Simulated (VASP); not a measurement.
A VASP 6.6.1 single-point calculation on BeSe

INCAR

```
LASPH = .TRUE.
NELM = 90
GGA = PE
NBANDS = 11
ISMEAR = -1
EDIFF = 1E-7
NSW = 0
ISIF = 2
ENCUT = 520
LWAVE = .FALSE.
IBRION = -1
SIGMA = 0.02
LCHARG = .FALSE.
LREAL = .TRUE.
PREC = Medium
```

KPOINTS

```
KPOINTS created by Atomic Simulation Environment
0
Gamma
8 8 8
0 0 0
```

POSCAR

```
Be Se
 1.0000000000000000
    -0.0099369862000000    2.5810353763000000    2.5810353763000000
     2.5810353763000000   -0.0099369862000000    2.5810353763000000
     2.5710983901000000    2.5710983901000000    0.0000000000000000
 Be  Se
   1   1
Cartesian
 -0.0000000000000000 -0.0000000000000000 -0.0019870982556248
  1.2855491950500000  1.2855491950500000  1.2925047864056247
```

The recommended PBE PAW datasets give the neutral cell 8 valence electrons.

Command

```
mpirun -np 1 vasp_std
```

Problem. Predict the outcome of this run.

Solution. It converged. Results: gap between bands v and c on the k mesh 2.62 eV; least direct gap on the k mesh 4.26 eV; pressure -4.4 GPa; largest force 0.13 eV/Å. Band v is the last that the valence electrons fill when counted band by band, and c is the next.

OSZICAR

```
N       E                     dE             d eps       ncg     rms          rms(c)
DAV:   1     0.216321343602E+02    0.21632E+02   -0.35985E+03  2090   0.606E+02
DAV:   2    -0.769136041162E+01   -0.29323E+02   -0.28295E+02  2757   0.108E+02
DAV:   3    -0.892563864678E+01   -0.12343E+01   -0.12322E+01  2710   0.227E+01
DAV:   4    -0.893069132776E+01   -0.50527E-02   -0.50523E-02  2452   0.164E+00
DAV:   5    -0.893070754462E+01   -0.16217E-04   -0.16217E-04  2655   0.963E-02    0.328E+00
DAV:   6    -0.884563238673E+01    0.85075E-01   -0.47509E-02  2450   0.113E+00    0.205E+00
DAV:   7    -0.881415318166E+01    0.31479E-01   -0.87650E-02  2611   0.154E+00    0.248E-01
DAV:   8    -0.881524164962E+01   -0.10885E-02   -0.24807E-03  2336   0.285E-01    0.569E-02
DAV:   9    -0.881541963953E+01   -0.17799E-03   -0.20211E-04  2682   0.919E-02    0.286E-02
DAV:  10    -0.881542903337E+01   -0.93938E-05   -0.14572E-05  2397   0.198E-02    0.649E-03
DAV:  11    -0.881543405683E+01   -0.50235E-05   -0.71166E-06  2478   0.152E-02    0.291E-03
DAV:  12    -0.881543412954E+01   -0.72704E-07   -0.20935E-07  2578   0.305E-03
   1 F= -.88154341E+01 E0= -.88154341E+01  d E =-.267718E-10
```

These settings aren't sound, so the numbers aren't properties of the crystal.

On sound settings PBE gives a gap of 2.61 eV on its mesh and a pressure of 0.9 GPa for the intended cell.

Cost: the VASP run behind this (2 atoms in its input) took 17 s (wall time) on one MPI rank of Intel Xeon Platinum 8488C. The host was shared with other jobs, which can slow a run.
